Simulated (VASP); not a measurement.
# TaN (F-43m) in VASP: further runs

One crystal, TaN, is run at these levels: PBE, r2SCAN; tasks: single point.

All numbers are computed with VASP 6.6.1; they aren't measurements. Logs are shortened: lines on timing, memory, paths and dates and some standing lists are left out, and cuts for length are marked.

### Step 1. Starting point

The structure is cubic, space group F-43m (No. 216). The conventional cell has a = 5.080 Å, b = 5.080 Å, c = 5.080 Å, α = 90.00°, β = 90.00°, γ = 90.00°. Ta (site symmetry -43m) has 4 N at 2.20 Å as nearest neighbours. N (site symmetry -43m) is surrounded by 4 Ta at 2.20 Å.

The cell comes from a database or a generator and needn't be the stable form of this composition.

### Step 2. Single point, PBE

INCAR

```
SYSTEM = TaN
ALGO = Fast ; EDIFF = 1E-7
ENCUT = 520 ; GGA = PE
ISIF = 2 ; ISMEAR = -1
LASPH = .TRUE. ; LCHARG = .TRUE.
LELF = .TRUE. ; LREAL = .FALSE.
LVHAR = .TRUE. ; LWAVE = .FALSE.
NBANDS = 15 ; NELM = 100
PREC = Accurate ; SIGMA = 0.05
```

KPOINTS

```
k-points
0
G
  9 9 9
  0 0 0
```

POSCAR

```
TaN
1.0
    0.0000000000      2.5400021304      2.5400021304
    2.5400021304      0.0000000000      2.5400021304
    2.5400021304      2.5400021304      0.0000000000
Ta N
1 1
Direct
    0.0000000000      0.0000000000      0.0000000000
    0.2500000000      0.2500000000      0.2500000000
```

Potentials or basis: VASP PAW PBE potentials, release 64 (Ta_pv, N).

Run with:

```bash
$ cat potpaw_PBE.64/Ta_pv/POTCAR potpaw_PBE.64/N/POTCAR > POTCAR
$ mpirun -np 1 vasp_std > vasp.out
```

OUTCAR:

```text
SYSTEM = TaN
   EDIFF = 1E-7
   ENCUT = 520
   GGA = PE
   ISIF = 2
   ISMEAR = -1
   LASPH = .TRUE.
   LREAL = .FALSE.
   NELM = 100
   PREC = Accurate

 ion  position               nearest neighbor table
   1  0.000  0.000  0.000-   2 2.20   2 2.20   2 2.20   2 2.20
   2  0.250  0.250  0.250-   1 2.20   1 2.20   1 2.20   1 2.20

  LATTYP: Found a face centered cubic cell.
 ALAT       =     5.0800042608

  Lattice vectors:

 A1 = (   0.0000000000,   2.5400021304,   2.5400021304)
 A2 = (   2.5400021304,   0.0000000000,   2.5400021304)
 A3 = (   2.5400021304,   2.5400021304,   0.0000000000)

Analysis of symmetry for initial positions (statically):
=====================================================================
 Subroutine PRICEL returns:
 Original cell was already a primitive cell.

 Routine SETGRP: Setting up the symmetry group for a
 face centered cubic supercell.

 Subroutine GETGRP returns: Found 24 space group operations
 (whereof 24 operations were pure point group operations)
 out of a pool of 48 trial point group operations.

The static configuration has the point symmetry T_d .

Analysis of symmetry for dynamics (positions and initial velocities):
=====================================================================
 Subroutine PRICEL returns:
 Original cell was already a primitive cell.

 Routine SETGRP: Setting up the symmetry group for a
 face centered cubic supercell.

 Subroutine GETGRP returns: Found 24 space group operations
 (whereof 24 operations were pure point group operations)
 out of a pool of 48 trial point group operations.

The dynamic configuration has the point symmetry T_d .

 Subroutine INISYM returns: Found 24 space group operations
 (whereof 24 operations are pure point group operations),
 and found     1 'primitive' translations

----------------------------------------------------------------------------------------

                                     Primitive cell

  volume of cell :      32.7742

  direct lattice vectors                    reciprocal lattice vectors
     0.000000000  2.540002130  2.540002130    -0.196850229  0.196850229  0.196850229
     2.540002130  0.000000000  2.540002130     0.196850229 -0.196850229  0.196850229
     2.540002130  2.540002130  0.000000000     0.196850229  0.196850229 -0.196850229

  length of vectors
     3.592105461  3.592105461  3.592105461     0.340954597  0.340954597  0.340954597

  position of ions in fractional coordinates (direct lattice)
     0.000000000  0.000000000  0.000000000
     0.250000000  0.250000000  0.250000000

  ion indices of the primitive-cell ions
   primitive index   ion index
                 1           1
                 2           2

----------------------------------------------------------------------------------------

 KPOINTS: k-points

Automatic generation of k-mesh.
 Grid dimensions read from file:
 generate k-points for:    9    9    9

 Generating k-lattice:

  Cartesian coordinates                     Fractional coordinates (reciprocal lattice)
    -0.021872248  0.021872248  0.021872248     0.111111111  0.000000000  0.000000000
     0.021872248 -0.021872248  0.021872248     0.000000000  0.111111111  0.000000000
     0.021872248  0.021872248 -0.021872248     0.000000000  0.000000000  0.111111111

  Length of vectors
     0.037883844  0.037883844  0.037883844

  Shift w.r.t. Gamma in fractional coordinates (k-lattice)
     0.000000000  0.000000000  0.000000000

 Subroutine IBZKPT returns following result:
 ===========================================

 Found     35 irreducible k-points:

 Following reciprocal coordinates:
            Coordinates               Weight
  0.000000  0.000000  0.000000      1.000000
  0.111111  0.000000  0.000000      8.000000
  0.222222  0.000000  0.000000      8.000000
  0.333333  0.000000  0.000000      8.000000
  0.444444  0.000000  0.000000      8.000000
  0.111111  0.111111  0.000000      6.000000
[... 16 lines left out ...]
 -0.333333  0.333333  0.000000     12.000000
  0.444444  0.444444  0.000000      6.000000
 [... further k-points ...]
   k-points           NKPTS =     35   k-points in BZ     NKDIM =     35   number of bands    NBANDS=     15
   number of dos      NEDOS =    301   number of ions     NIONS =      2
   total plane-waves  NPLWV =  21952
   dimension x,y,z NGX =    28 NGY =   28 NGZ =   28
   dimension x,y,z NGXF=    56 NGYF=   56 NGZF=   56
   ions per type =               1   1
   NGX,Y,Z   is equivalent  to a cutoff of  12.96, 12.96, 12.96 a.u.
   NGXF,Y,Z  is equivalent  to a cutoff of  25.92, 25.92, 25.92 a.u.
 SYSTEM =  TaN
   PREC   = accura    normal or accurate (medium, high low for compatibility)
   ISTART =      0    job   : 0-new  1-cont  2-samecut
   ICHARG =      2    charge: 1-file 2-atom 10-const
   ISPIN  =      1    spin polarized calculation?
   LNONCOLLINEAR =      F non collinear calculations
   LSORBIT =      F    spin-orbit coupling
   LASPH  =      T    aspherical Exc in radial PAW
   ENCUT  =  520.0 eV  38.22 Ry    6.18 a.u.   6.68  6.68  6.68*2*pi/ulx,y,z
   NELM   =    100;   NELMIN=  2; NELMDL= -5     # of ELM steps
   EDIFF  = 0.1E-06   stopping-criterion for ELM
   LREAL  =      F    real-space projection
   EDIFFG = 0.1E-05   stopping-criterion for IOM
   NSW    =      0    number of steps for IOM
   IBRION =     -1    ionic relax: 0-MD 1-quasi-New 2-CG
   NFREE  =      0    steps in history (QN), initial steepest desc. (CG)
   ISIF   =      2    stress and relaxation
   ISYM   =      2    0-nonsym 1-usesym 2-fastsym
   POTIM  = 0.5000    time-step for ionic-motion
   TEBEG  =    0.0;   TEEND  =   0.0 temperature during run
   PSTRESS=    0.0 pullay stress
   NELECT =      16.0000    total number of electrons
   NUPDOWN=      -1.0000    fix difference up-down
   EMIN   =  10.00;   EMAX   =-10.00  energy-range for DOS
   EFERMI =   0.00;   METHOD = LEGACY
   ISMEAR =    -1;   SIGMA  =   0.05  broadening in eV -4-tet -1-fermi 0-gaus
   EFERMI_NEDOS =   21; number of points for ismear=-14 and -15
   IALGO  =     68    algorithm
   IMIX   =      4    mixing-type and parameters
     AMIX     =   0.40;   BMIX     =  1.00
     AMIX_MAG =   1.60;   BMIX_MAG =  1.00
  volume/ion in A,a.u.               =      16.39       110.59
  Fermi-wavevector in a.u.,A,eV,Ry     =   1.289053  2.435957 22.608222  1.661657
  Thomas-Fermi vector in A             =   2.420969
   LORBIT       =      0    0 simple, 1 ext, 2 COOP (PROOUT), +10 PAW based schemes
   GGA     = PE    functional components
   LHFCALC =     F    Hartree Fock is set to
   AEXX    =    0.0000 exact exchange contribution
   IVDW    =     0    specifies the selected vdW correction
   LEPSILON=     F    determine dielectric tensor
   LRPA    =     F    only Hartree local field effects (RPA)
 non-spin polarized calculation
 RMM-DIIS sequential band-by-band and
  energy-cutoff  :      520.00
  volume of cell :       32.77
 maximum number of plane-waves:       899
   NGX = 13   NGY = 13   NGZ = 13

 number of electron      16.0000000 magnetization

 Free energy of the ion-electron system (eV)
  ---------------------------------------------------
  ext. energy  EPLUGINS =         0.00000000
  ---------------------------------------------------
  free energy    TOTEN  =       -20.83771727 eV

  energy without entropy =      -20.82271081  energy(sigma->0) =      -20.83021404

 E-fermi :   5.0088     XC(G=0): -10.9586

 val. band max:        4.9862673878   @ k =  -0.2222   0.3333   0.1111
 cond. band min:       5.0336354837   @ k =  -0.1111   0.1111   0.0000
 fundamental gap:      0.0473680959
 Fermi energy:         5.0087997496

 k-point     1 :       0.0000    0.0000    0.0000
  band No.  band energies     occupation
      1     -30.9894      2.00000
      2     -30.9894      2.00000
      3     -30.9894      2.00000
      4     -11.1705      2.00000
      5      -0.6988      2.00000
      6      -0.6988      2.00000
      7      -0.6988      2.00000
      8       3.6560      2.00000
      9       5.3661      0.00157
     10       5.3661      0.00157
     11       9.5945      0.00000
     12       9.5945      0.00000
     13       9.5945      0.00000
     14      16.6109      0.00000
     15      16.6109      0.00000

 k-point     2 :       0.1111    0.0000    0.0000
  band No.  band energies     occupation
      1     -31.0112      2.00000
      2     -30.9925      2.00000
      3     -30.9925      2.00000
      4     -11.0702      2.00000
      5      -0.9327      2.00000
      6      -0.6249      2.00000
      7      -0.6249      2.00000
      8       4.2483      2.00000
      9       5.2621      0.01255
     10       5.2621      0.01255
     11       9.2859      0.00000
     12       9.6617      0.00000
     13       9.6617      0.00000
     14      15.0784      0.00000
     15      16.7707      0.00000

 k-point     3 :       0.2222    0.0000    0.0000
  band No.  band energies     occupation
      1     -31.0660      2.00000
      2     -31.0003      2.00000
      3     -31.0003      2.00000
      4     -10.8213      2.00000
      5      -1.2581      2.00000
      6      -0.4521      2.00000
      7      -0.4521      2.00000
      8       5.1538      0.10430
      9       5.1538      0.10430
     10       5.4586      0.00025
     11       8.5900      0.00000
     12       9.5700      0.00000
     13       9.5700      0.00000
     14      12.9260      0.00000
     15      17.2742      0.00000
[... 343 lines left out ...]
 k-point    23 :      -0.3333    0.3333    0.0000
  band No.  band energies     occupation
      1     -31.1323      2.00000
      2     -31.0964      2.00000
      3     -31.0337      2.00000
      4     -10.1613      2.00000
      5      -1.0010      2.00000
      6      -0.1796      2.00000
      7       0.3384      2.00000
      8       3.3844      2.00000
      9       5.3806      0.00118
     10       5.9652      0.00000
     11       8.1082      0.00000
     12       8.5684      0.00000
     13      11.5944      0.00000
     14      13.0431      0.00000
     15      14.3560      0.00000

 k-point    24 :       0.4444    0.4444    0.0000
  band No.  band energies     occupation
      1     -31.1656      2.00000
      2     -31.0528      2.00000
      3     -31.0528      2.00000
      4     -10.1276      2.00000
      5      -1.9334      2.00000
      6       0.7622      2.00000
      7       0.7622      2.00000
      8       3.1004      2.00000
      9       5.8798      0.00000
     10       6.5503      0.00000
     11       7.4566      0.00000
     12       7.4566      0.00000
     13      11.5803      0.00000
     14      14.0082      0.00000
     15      16.8710      0.00000

 [... further k-points ...]
[... 5 lines left out ...]
  --------------------------------------------------------------------------------------
  -------------------------------------------------------------------------------------
  Total       -6.4898848     -6.4898848     -6.4898848     -0.0000000     -0.0000000      0.0000000
  in kB     -317.2600071   -317.2600071   -317.2600071     -0.0000000     -0.0000000      0.0000000
  external PRESSURE =    -317.2600071 kB  Pullay stress =       0.0000000 kB

 VOLUME and BASIS-vectors are now :
 -----------------------------------------------------------------------------
  energy-cutoff  :      520.00
  volume of cell :       32.77
      direct lattice vectors                 reciprocal lattice vectors
     0.000000000  2.540002130  2.540002130    -0.196850229  0.196850229  0.196850229
     2.540002130  0.000000000  2.540002130     0.196850229 -0.196850229  0.196850229
     2.540002130  2.540002130  0.000000000     0.196850229  0.196850229 -0.196850229

 POSITION                                       TOTAL-FORCE (eV/Angst)
 -----------------------------------------------------------------------------------
      0.00000      0.00000      0.00000        -0.000000     -0.000000     -0.000000
      1.27000      1.27000      1.27000         0.000000      0.000000      0.000000
 -----------------------------------------------------------------------------------
    total drift:                               -0.000000     -0.000000      0.000000

  FREE ENERGIE OF THE ION-ELECTRON SYSTEM (eV)
  ---------------------------------------------------
  free  energy   TOTEN  =       -20.8377172715 eV

  energy  without entropy=      -20.8227108115  energy(sigma->0) =      -20.83021404
```

It took 16 s on 1 thread of Intel Xeon Platinum 8488C (Sapphire Rapids), shared host; peak memory 0.16 GiB.

What came out:

- Free energy: -20.8377 eV
- Pressure: -31.7 GPa
- Band gap on the k mesh: none (metal or under the smearing width)

Caveat: the pressure on the cell as given is tens of GPa. Spin-orbit coupling is left out, which matters for the levels of Ta.

### Step 3. Single point, r2SCAN

This run uses another cell than the first one, of 15.46 Å³/atom, 0.943 times its volume.

POSCAR

```
TaN
1.0
    0.0000000000      2.4911437700      2.4911437700
    2.4911437700      0.0000000000      2.4911437700
    2.4911437700      2.4911437700      0.0000000000
Ta N
1 1
Direct
    0.0000000000      0.0000000000      0.0000000000
    0.2500000000      0.2500000000      0.2500000000
```

INCAR.step1

```
SYSTEM = TaN
PREC = Accurate ; ENCUT = 520
ISMEAR = -1 ; SIGMA = 0.05
LREAL = .False. ; LASPH = .True.
NELM = 100 ; NBANDS = 15
GGA = PE ; ALGO = Normal
EDIFF = 1E-4 ; LWAVE = .True.
LCHARG = .False.
```

INCAR.step2

```
SYSTEM = TaN
PREC = Accurate ; ENCUT = 520
EDIFF = 1E-6 ; ISMEAR = -1
SIGMA = 0.05 ; LREAL = .False.
LASPH = .True. ; NELM = 100
ALGO = Normal ; ISIF = 2
LWAVE = .False. ; LCHARG = .False.
METAGGA = R2SCAN ; LMIXTAU = .True.
NBANDS = 15 ; ISTART = 1
```

KPOINTS

```
regular mesh
0
Gamma
  9 9 9
  0 0 0
```

Potentials or basis: VASP PAW PBE potentials, release 64 (Ta_pv, N).

Run with:

```bash
$ cat potpaw_PBE.64/Ta_pv/POTCAR potpaw_PBE.64/N/POTCAR > POTCAR
$ cp INCAR.step1 INCAR
$ mpirun -np 1 vasp_std > vasp.out
$ cp INCAR.step2 INCAR
$ mpirun -np 1 vasp_std > vasp.out
```

Wall time 42 s (1 thread of Intel Xeon Platinum 8488C (Sapphire Rapids), shared host); peak memory 0.17 GiB.

It converged, with:

* Free energy: -58.9497 eV
* Pressure: -28.9 GPa
* Band gap on the k mesh: none (metal or under the smearing width)

Levels at points of the mesh, in eV from the Fermi level:
```
           k point  band 4  band 5  band 6  band 7  band 8  band 9  band 10  band 11  band 12  band 13
(0.00, 0.00, 0.00)  -17.73   -6.52   -6.52   -6.52   -1.38    0.43     0.43     5.05     5.05     5.05
```

Caveat: the pressure on the cell as given is tens of GPa; the PAW data sets were made with another functional, which shifts forces and pressure a little.
